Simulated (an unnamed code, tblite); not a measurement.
## A script for GeCl$_{2}$ (GFN2-xTB)

These are simulated results from tblite 0.8.0, not measurements. The cell was built from a prototype and was relaxed with r2SCAN in plane waves (unnamed code). It may be hypothetical. It is a single sheet, repeated along a and b, with vacuum along c. All runs are without spin polarisation.

The sheet's in-plane cell has a = 3.741 Å, b = 3.741 Å (γ = 120.0°), and its outermost atoms lie 3.28 Å apart along the normal. Ge has 6 Cl at 2.71 Å; Cl has 3 Ge at 2.71 Å.

tblite solves periodic systems at the zone centre alone, so the script builds a cluster of 3×3×1 conventional cells (27 atoms), which folds in a coarse mesh of k points.

The script, run.py:

```python
import json
from ase import Atoms
from ase.build import make_supercell
from ase.units import Bohr, GPa, Hartree
from tblite.interface import Calculator

atoms = Atoms(['Ge', 'Cl', 'Cl'],
              cell=[[3.74141084, 0.0, 0.0], [-1.87070542, 3.24015683, 0.0], [0.0, 0.0, 29.4163444]],
              scaled_positions=[[0.333333333, 0.666666667, 0.30595236], [0.666666667, 0.333333333, 0.361767973], [0.666666667, 0.333333333, 0.250136748]],
              pbc=True)
cluster = make_supercell(atoms, [[3, 0, 0], [0, 3, 0], [0, 0, 1]])
calc = Calculator('GFN2-xTB', cluster.numbers, cluster.positions / Bohr, lattice=cluster.cell[:] / Bohr, periodic=cluster.pbc)
calc.set('temperature', 0.02 / Hartree)
calc.set('max-iter', 150)
res = calc.singlepoint()
levels = res.get('orbital-energies') * Hartree
nv = round(res.get('orbital-occupations').sum() / 2)
cells = len(cluster) // len(atoms)
out = {'energy_per_cell': res.get('energy') * Hartree / cells, 'homo': levels[nv - 1], 'lumo': levels[nv],
       'stress': (-res.get('virial') * Hartree / cluster.get_volume() / GPa).tolist(), 'charges': res.get('charges')[:len(atoms)].tolist(), 'electrons': 2 * nv / cells}
json.dump(out, open('results.json', 'w'))
for key, value in out.items():
    print(key, value)
```

Command: `python run.py`.

The log:

```
------------------------------------------------------------
  cycle        total energy    energy error   density error
------------------------------------------------------------
      1     -100.3674624102  -1.0037579E+02   6.1032020E-01
      2     -100.4378394186  -7.0377008E-02   5.1839690E-01
      3     -100.2947371180   1.4310230E-01   1.8064502E-01
      4     -100.7786852712  -4.8394815E-01   3.3802236E-02
      5     -100.7948383847  -1.6153113E-02   1.8697428E-02
      6     -100.7999138913  -5.0755067E-03   4.2999078E-03
      7     -100.8002482399  -3.3434857E-04   1.1330161E-03
      8     -100.8002728116  -2.4571675E-05   3.5388455E-05
      9     -100.8002727811   3.0407548E-08   3.7306200E-05
     10     -100.8002727973  -1.6107265E-08   2.8492728E-05
     11     -100.8002728281  -3.0848526E-08   2.7112695E-06
------------------------------------------------------------

energy_per_cell -304.7683483652295
homo -12.539769990111932
lumo -8.547242081174051
stress [[-0.0031047602687734295, -8.438559811237605e-07, -1.929821754816667e-15], [-8.438559811224131e-07, -0.003105734776641697, 2.0855488395474616e-15], [-1.9267755461968595e-15, 2.0865599495508496e-15, -0.4726254483162421]]
charges [0.48478796088340315, -0.2423948402931648, -0.24239482389853997]
electrons 18.0
```

The cycle table is in hartree for the whole cluster, and the lines after it are in eV (the energy for one cell). The printed stress is in GPa and positive in compression, and the pressure is its mean diagonal, here averaged over the vacuum too.

GFN2-xTB gives a gap of 3.99 eV. On the same cell, plane-wave PBE (unnamed code, 12×12×1 k points and the special points) gives a gap of 2.89 eV and r2SCAN a gap of 3.10 eV; on shared hosts these took about 14 and 34 core-seconds on the 3-atom cell. Semilocal gaps usually lie below measured ones. xTB was fitted to molecules, so gaps, charges and pressures of solids can be far off, and the gap also depends on the size of the cluster.

xTB was fitted mostly to molecules, and a small cluster samples few k points, so gaps, pressures and kinks along a curve can be far from a solid's.

The runs are scalar-relativistic, without spin-orbit coupling.
